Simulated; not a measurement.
All numbers below come from DFT PBE, scalar-relativistic, plane waves, PAW. All cells share a 420 eV cutoff and Γ-centred k meshes spaced at most about 0.3 Å⁻¹ (about 0.25 or finer for metals, 2π included). No spin polarisation.

Temperature and zero-point effects are left out.

Compare these two cells of Li3SiN2, each relaxed at this level.

A.

```cif
data_structure
_symmetry_space_group_name_H-M 'P4mm'
_symmetry_Int_Tables_number 99
_cell_length_a 3.2025
_cell_length_b 3.2025
_cell_length_c 5.0683
_cell_angle_alpha 90.000
_cell_angle_beta 90.000
_cell_angle_gamma 90.000
_cell_volume 51.98
loop_
_atom_site_label
_atom_site_type_symbol
_atom_site_symmetry_multiplicity
_atom_site_Wyckoff_symbol
_atom_site_fract_x
_atom_site_fract_y
_atom_site_fract_z
_atom_site_occupancy
Li1 Li 2 c 0.50000 0.00000 0.00856 1
Li2 Li 1 a 0.00000 0.00000 0.35833 1
Si1 Si 1 b 0.50000 0.50000 0.61143 1
N1 N 1 b 0.50000 0.50000 0.27556 1
N2 N 1 a 0.00000 0.00000 0.73757 1
```

B.

```cif
data_structure
_symmetry_space_group_name_H-M 'P4/mmm'
_symmetry_Int_Tables_number 123
_cell_length_a 3.0597
_cell_length_b 3.0597
_cell_length_c 7.1146
_cell_angle_alpha 90.000
_cell_angle_beta 90.000
_cell_angle_gamma 90.000
_cell_volume 66.60
loop_
_atom_site_label
_atom_site_type_symbol
_atom_site_symmetry_multiplicity
_atom_site_Wyckoff_symbol
_atom_site_fract_x
_atom_site_fract_y
_atom_site_fract_z
_atom_site_occupancy
Li1 Li 2 g 0.00000 0.00000 0.80239 1
Li2 Li 1 b 0.00000 0.00000 0.50000 1
Si1 Si 1 c 0.50000 0.50000 0.00000 1
N1 N 2 h 0.50000 0.50000 0.23691 1
```

Question: Which would you expect to be lower, and how large is the difference?

Answer: A is lower, by 259 meV/atom. A has space group P4mm (No. 99), 8.7 Å³/atom and no gap on its mesh; B has space group P4/mmm (No. 123), 11.1 Å³/atom and no gap. Counting N atoms around Li and Si (those within 1.25 times the shortest such distance or 1.15 times the sum of covalent radii, 1.27 where that leaves under three; a plus sign parts nearer from farther groups; the shortest distance is added where it exceeds 1.18 times the sum of covalent radii; a slash parts the counts of unlike sites), A has Li 4/1+4, Si 1 and B has Li 4/8 from 2.9 Å, Si 2. The denser one is the lower, and pressure would at first widen the difference. Both come from invented guesses. The lowest form computed isn't among them: it has space group P1 (No. 1), 12.0 Å³/atom and lies 0.33 eV/atom below the best shown.

In P4mm, P4/mmm an odd number of electrons in the primitive cell allows no gap without spin; a larger cell or a magnetic state could open one. Cells relaxed within their symmetry can be saddle points. Some structure types and database cells were kept out of the candidates from the start, so a known form may be missing.
